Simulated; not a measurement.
**One structure, 3 elements: CuRu2, AgRu2, Ru2Au**

Plane-wave DFT with scalar-relativistic PAW potentials, cutoff 420 eV, Γ-centred meshes chosen by cell and gap, Gaussian smearing with energies taken to zero width. Every cell was relaxed (cell and atoms) in a run of its own, within the symmetry of its start. Functional: PBE.

All members share space group P6/mmm and the same sites; only the element on one set of sites changes (Cu, Ag, Au). Members needn't be the stable form of their composition. Energies over the elements, where given, are against the elements' standard states in the same functional (H₂, N₂, O₂ and halogens uncorrected, Hg as a solid). The first member:

Space group P6/mmm (No. 191). a = 4.296 Å, b = 4.296 Å, c = 2.584 Å, α = 90.00°, β = 90.00°, γ = 120.00°
```csv
atom,site,symmetry,x,y,z
Cu,1a,6/mmm,0.0000,0.0000,0.0000
Ru,2d,-6m2,0.3333,0.6667,0.5000
```

```csv
compound,V (Å³/atom),a (Å),c (Å),energy over elements (eV/atom)
CuRu2,13.77,4.296,2.584,0.406
Ru2Au,15.38,4.420,2.726,0.499
```

Question: Predict the member with Ag.

Answer: V (Å³/atom) 15.23, a (Å) 4.433, c (Å) 2.685, energy over elements (eV/atom) 0.597. Interpolating linearly in period between Cu and Au would give 14.57 Å³/atom (4.3 % too small), with 0.453 eV/atom over the elements. Over the whole series the volume grows at each step down the group; all are metallic on the mesh; none is bound against its elements in this structure, and Cu comes closest. Au is hardly larger than Ag here (15.38 against 15.23 Å³/atom), as one expects from the lanthanide contraction and relativistic shrinking of 6s.

Spin-orbit coupling is left out, which matters for the bands of heavy elements.

Timing: 7 timed runs behind this needed 4.6 to 80 s of wall time each (median 5.4 s), on 1 to 4 threads of various AMD EPYC, Arm Neoverse and Intel Xeon processors (where recorded). Launch command of the longest: `dft run input.yaml --threads 1 --pin off --max-ram 2560MiB --backend cpu --events-out ev --progress --plain --runs-dir out`. Some hosts were shared, and the program was a development build.
